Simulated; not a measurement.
# BAsO4: a short molecular-dynamics run

A trajectory of BAsO4, a randomly packed cell with 12 atoms that was not relaxed first: 40 steps of 2 fs under a Langevin thermostat at 1200 K.

Program: an electronic-structure code. Level of theory: DFT PBE, plane waves, PAW, scalar-relativistic, no spin polarisation. These are calculated values, not measurements.

## 1. Starting point

The cell holds 12 atoms (As2B2O8): a = 5.711 Å, b = 5.245 Å, c = 5.373 Å, α = 102.07°, β = 96.19°, γ = 101.88°.

Structure file:

```
As B O
1.0
     5.57758   -1.12787   -0.48264
    -0.22166    5.01816   -1.51074
    -0.04212    0.43594    5.35509
As B O
2 2 8
Direct
  0.86476 0.06213 0.19456
  0.03627 0.79095 0.65321
  0.02601 0.60702 0.14397
  0.55019 0.71083 0.54550
  0.30181 0.33883 0.26999
  0.43509 0.30745 0.64643
  0.74761 0.15001 0.70148
  0.36343 0.69425 0.95785
  0.12788 0.29646 0.83981
  0.35673 0.95557 0.32649
  0.62057 0.52773 0.14524
  0.46040 0.11382 0.97945
```

## 2. Dynamics

The input, input.yaml:

```yaml
crystal:
  lattice:
    - [5.577582, -1.127872, -0.482644]
    - [-0.221663, 5.01816, -1.510737]
    - [-0.042121, 0.435938, 5.35509]
  atoms:
    - { symbol: As, position: [0.864762, 0.062128, 0.194556] }
    - { symbol: As, position: [0.036273, 0.790948, 0.653215] }
    - { symbol: B, position: [0.026008, 0.607022, 0.143968] }
    - { symbol: B, position: [0.550194, 0.710826, 0.5455] }
    - { symbol: O, position: [0.301811, 0.33883, 0.269987] }
    - { symbol: O, position: [0.435093, 0.307445, 0.646425] }
    - { symbol: O, position: [0.747612, 0.150007, 0.70148] }
    - { symbol: O, position: [0.36343, 0.694253, 0.95785] }
    - { symbol: O, position: [0.127884, 0.296462, 0.839812] }
    - { symbol: O, position: [0.356734, 0.955569, 0.326489] }
    - { symbol: O, position: [0.620567, 0.527731, 0.145242] }
    - { symbol: O, position: [0.460403, 0.113824, 0.979453] }
kpoints:
  mp_grid: { grid: [3, 3, 3] }
magnetization:
  spin_polarized: false
scf:
  occupations: { method: fermi_dirac, width: 0.05 }
hamiltonian:
  pseudopotentials: { kind: paw }
  xc: pbe
basis:
  ecutwfc: 420
md:
  timestep: 2.0
  n_steps: 40
  ensemble: nvt_langevin
  temperature: 1200.0
  initial_velocities: maxwell_boltzmann
  seed: 349366
```

Run with:

```console
$ dft run input.yaml --threads 2 --pin off --max-ram 2560MiB --backend cpu --events-out ev --progress --plain --runs-dir out
```

**Question.** What will these runs give? Wanted: temperature, first and last step; temperature, second half; potential energy, second half; mean square displacement, second half.

As calculated:

| quantity | value |
| --- | --- |
| length | 40 steps of 2 fs |
| temperature, first and last step | 1100 and 5337 K |
| temperature, second half | mean 5457 K, from 3973 to 6072 K |
| potential energy, second half | -1538 meV/atom from the start |
| mean square displacement, second half | B 3.3, O 1.7, As 0.070 Å² |

**Reading.** Against a set 1200 K the second half averages 5457 K with a spread of 593 K (in equilibrium 12 atoms would scatter by about 283 K, over a far longer run); the potential energy of that half lies 1538 meV/atom under the start, so the atoms have moved to lower-lying arrangements, and the energy set free heats the cell. The bonding pattern changes, first at 14.0 fs: B4–O5 forms. Over the second half B atoms stand 1.8 Å (root mean square) from where they began, and the farthest move is 2.3 Å. Averages from a run of 80 fs with 12 atoms are rough.

Time and hardware: the run behind this (12 atoms in its input) needed 6 min on 2 threads (processor not recorded). The program was a development build.
